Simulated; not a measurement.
The calculation used an electronic-structure code, DFT PBE, scalar-relativistic, plane waves, PAW. Several structures of PdPtS3 were relaxed, and the powder pattern of one of them was computed from 10° to 70° in 2θ (λ = 1.5406 Å; lines under 1 % are left out).

Cu Kα1 powder pattern (kinematic, no thermal factors).
2θ (°) (relative intensity): 17.88 (86), 22.09 (19), 31.23 (70), 31.65 (100), 36.22 (5), 38.59 (34), 41.01 (13), 43.48 (3), 45.06 (61), 48.56 (14), 50.45 (4), 53.26 (11), 54.50 (12), 55.58 (14), 55.85 (40), 56.64 (9), 62.30 (4), 63.05 (19), 64.16 (2), 65.14 (18), 66.11 (2), 68.16 (5), 69.70 (2)

Problem. Which structure gives it?
A.

Space group P6mm (No. 183). a = 4.356 Å, b = 4.356 Å, c = 6.984 Å, α = 90.00°, β = 90.00°, γ = 120.00°
```json
{"atom": "Pd", "site": "1a", "symmetry": "6mm", "x": "0.0000", "y": "0.0000", "z": "0.8111"}
{"atom": "Pt", "site": "1a", "symmetry": "6mm", "x": "0.0000", "y": "0.0000", "z": "0.1873"}
{"atom": "S", "site": "2b", "symmetry": "3m.", "x": "0.3333", "y": "0.6667", "z": "0.0204"}
{"atom": "S", "site": "1a", "symmetry": "6mm", "x": "0.0000", "y": "0.0000", "z": "0.4976"}
```

B.

Space group P6_3/mmc (No. 194). a = 5.723 Å, b = 5.723 Å, c = 6.874 Å, α = 90.00°, β = 90.00°, γ = 120.00°
| atom | site | symmetry | x | y | z |
| --- | --- | --- | --- | --- | --- |
| Pd | 2d | -6m2 | 0.6667 | 0.3333 | 0.2500 |
| Pt | 2a | -3m. | 0.0000 | 0.0000 | 0.0000 |
| S | 6h | mm2 | 0.8320 | 0.6639 | 0.7500 |

C.

Space group Pm-3m (No. 221). a = 4.698 Å, b = 4.698 Å, c = 4.698 Å, α = 90.00°, β = 90.00°, γ = 90.00°
| atom | site | symmetry | x | y | z |
| --- | --- | --- | --- | --- | --- |
| Pd | 1a | m-3m | 0.0000 | 0.0000 | 0.0000 |
| Pt | 1b | m-3m | 0.5000 | 0.5000 | 0.5000 |
| S | 3c | 4/mm.m | 0.5000 | 0.0000 | 0.5000 |

Solution. B. Its strongest line, at 2θ = 31.65°, has d = λ/(2 sin θ) = 2.824 Å and is the (1 0 2) reflection of the conventional P6_3/mmc cell with a = 5.723 Å, c = 6.874 Å. The others have their strongest lines at 23.6° (A); 26.8° (C).

The cells needn't be stable.
